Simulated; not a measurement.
# Structure search for SiC3

The calculation used an electronic-structure code, DFT PBE, scalar-relativistic, plane waves, PAW. All cells share a 420 eV cutoff and Γ-centred k meshes spaced at most about 0.3 Å⁻¹ (about 0.25 or finer for metals, 2π included). No spin polarisation.

Formation energies are uncorrected and refer to the elements' standard structures at the same level.

Temperature and zero-point effects are left out. Larger cells and other orderings weren't all tried, so the list isn't exhaustive. The k mesh leaves some 4 meV/atom of noise in the energy of each metallic cell. No dispersion correction is applied, so the spacing and binding between layers, chains or molecules are poorly described (P1, P-6m2 at 16.0 Å³/atom, I4/mmm, P4/mmm, P-6m2 at 9.2 Å³/atom and others), and this can change margins and order among such cells. Kohn–Sham gaps at this level usually fall short of measured ones. The zero gap of I4/mmm may come from the functional, which often closes small gaps. The reference form of C is held partly by dispersion forces, which this level lacks.

Invented guesses were relaxed alike, and ends that match in structure were merged. ΔE counts from the first row. Coordination counts C atoms around Si (those within 1.25 times the shortest such distance or 1.15 times the sum of covalent radii; a plus sign parts nearer from farther groups; the shortest distance is added where it is long for a bond). The ends were matched against large subsets of the Crystallography Open Database and the Materials Project, so a missing match doesn't prove that a structure is unreported.

| # | reached from | type and space group | atoms | Å³/atom | coordination | ΔE (meV/atom) | gap on mesh (eV) | in databases |
| --- | --- | --- | --- | --- | --- | --- | --- | --- |
| 1 | Si and C ordered on diamond sites | P-4m2 (No. 115) | 4 | 8.1 | Si 4 | 0 | 1.37 | no match |
| 2 | a relaxed cell, shaken at random and relaxed again | P1 (No. 1) | 8 | 14.7 | Si 3 | 162 | 0.07 | no match |
| 3 | Si/C ordered on a cell of C | P-6m2 (No. 187) | 4 | 16.0 | Si 3 | 442 | 0.00 | no match |
| 4 | Si and C ordered on fcc sites | R-3m (No. 166) | 4 | 7.3 | Si 6 | 1518 | 0.00 | no match |
| 5 | AlF3 type (R-3c), changed on relaxing | R-3m (No. 166) | 4 | 9.7 | Si 6 | 1604 | 0.00 | no match |
| 6 | TiAl3 (D0_22) type (I4/mmm) | I4/mmm (No. 139) | 4 | 11.6 | Si 4 | 1683 | 0.00 | no match |
| 7 | Si and C ordered on fcc sites | P4/mmm (No. 123) | 4 | 24.0 | Si 2 | 1700 | 1.15 | no match |
| 8 | Si and C ordered on hcp sites | P-6m2 (No. 187) | 4 | 9.2 | Si 6+2 from 2.9 Å | 1706 | 0.00 | no match |
| 9 | Si and C ordered on fcc sites | Cmmm (No. 65) | 4 | 21.1 | Si 2 | 1790 | 0.00 | no match |
| 10 | Si and C ordered on hcp sites | P-6m2 (No. 187) | 4 | 7.6 | Si 6+2 | 1828 | 0.00 | no match |
| 11 | Li3N type (P6/mmm) | anti-Li3N, P6/mmm (No. 191) | 4 | 10.3 | Si 2+6 | 2303 | 0.00 | no match |
| 12 | Si/C ordered on a cell of Yb | Cu3Au (L1_2), Pm-3m (No. 221) | 4 | 8.2 | Si 12 from 2.3 Å | 2651 | 0.00 | no match |

The lowest: Space group P-4m2 (No. 115), tetragonal, a = 2.803 Å, c = 4.112 Å. Si has 4 C at 1.83 Å; around C on a site of symmetry 2mm lie 2 C at 1.65 Å and 2 Si at 1.83 Å; C on a site of symmetry -4m2 has 4 C at 1.65 Å. Its energy over the elements is +0.508 eV/atom. It can't be a ground state, since the elements alone are lower. An observed structure of this formula, if there is one, may be missing.

```yaml
crystal:
  lattice:
    - [2.80256, 0.00000, 0.00000]
    - [0.00000, 2.80256, 0.00000]
    - [0.00000, 0.00000, 4.11229]
  atoms:
    - { symbol: Si, position: [0.50000, 0.50000, 0.00000] }
    - { symbol: C, position: [0.00000, 0.50000, 0.28808] }
    - { symbol: C, position: [0.50000, 0.00000, 0.71191] }
    - { symbol: C, position: [0.00000, 0.00000, 0.50000] }
```

The second: Space group P1 (No. 1), triclinic, a = 2.745 Å, b = 4.353 Å, c = 9.849 Å, α = 90.3°, β = 91.1°, γ = 90.0°. Si on its first site has 3 C at 1.73–1.75 Å; Si on its second site has 3 C at 1.73–1.75 Å; C on its first site is surrounded by 1 C at 1.45 Å and 2 C at 1.55 Å; around C on its second site lie 1 C at 1.45 Å and 2 C at 1.55 Å; 4 more sites not described. Counting C atoms around Si, the first has Si 4 and the second has Si 3. The first and the second both hold C–C nets. Shaken at random and relaxed again, row 3 falls into row 2, 280 meV/atom lower, so it is a saddle point or a shallow minimum. Cells without such a test can be saddle points. Some candidate types were left out of the draw beforehand, so a known form may be missing.
